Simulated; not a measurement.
A crystal relaxed with r2SCAN in a plane-wave code has space group Pmm2 (No. 25) and a = 3.940 Å, b = 7.876 Å, c = 4.010 Å.

```json
{"atom": "Ba", "site": "1c", "x": "0.5000", "y": "0.0000", "z": "0.4194"}
{"atom": "Ti", "site": "2g", "x": "0.0000", "y": "0.7449", "z": "0.9049"}
{"atom": "O", "site": "2h", "x": "0.5000", "y": "0.7424", "z": "0.9376"}
{"atom": "O", "site": "1a", "x": "0.0000", "y": "0.0000", "z": "0.9334"}
{"atom": "O", "site": "2g", "x": "0.0000", "y": "0.7409", "z": "0.4444"}
{"atom": "Xx", "site": "1d", "x": "0.5000", "y": "0.5000", "z": "0.4096"}
{"atom": "O", "site": "1b", "x": "0.0000", "y": "0.5000", "z": "0.9439"}
```

With r2SCAN the valence top lies at U and the conduction bottom at Γ, 2.26 eV higher; the smallest vertical gap, at Z, is 2.62 eV. HSE06 gives an indirect gap of 3.34 eV, from U to Γ; the least direct gap is 3.72 eV at Z. Meshes: r2SCAN 6×4×6, HSE06 4×2×4. r2SCAN's ε∞ is 5.7 along x and y, 5.2 along z.

Question: Which element is Xx?
A. Be
B. Mg
C. Sr
D. Ca

Answer: C. Xx is Sr: BaSrTi2O6 on the sites of tetragonal BaTiO3 (relaxed group Pmm2). Around Ba lie 12 O at 2.77–2.90 Å; around Ti lie 6 O at 1.85–2.16 Å; around O lie 2 Ti at 1.97 Å and 2 Sr at 2.69–2.85 Å and 2 Ba at 2.80–2.90 Å; around O lie 2 Ti at 2.01 Å and 4 Ba at 2.77–2.85 Å; around O lie 2 Ti at 1.85–2.16 Å and 2 Sr at 2.74 Å and 2 Ba at 2.84 Å; around Sr lie 12 O at 2.69–2.91 Å; around O lie 2 Ti at 1.94 Å and 4 Sr at 2.71–2.91 Å.

Values at 0 K without nuclear motion; spin polarisation is off, and the phase may be a hypothetical one.

Spin-orbit coupling is left out.

The meshes of the hybrids are coarse, so their gaps aren't converged to the digits shown.

For a response run the program warns that the ground state's bands aren't all converged, so ε∞ carries an extra error.

Timing: 7 timed runs behind this (inputs of 10 atoms) took 29 s to 4.4 min of wall time each (median 55 s), on 2 threads of AMD EPYC 7R13 (Zen 3), plus one NVIDIA H100 GPU for 3 of the runs. For example: r2SCAN single point, 32 s on 2 threads; HSE06 single point, 55 s on one NVIDIA H100 GPU, with 2 threads; r2SCAN relaxation, 4.4 min on 2 threads. This isn't a like-for-like benchmark. The hosts were shared, so the times are rough. The program was a development build.
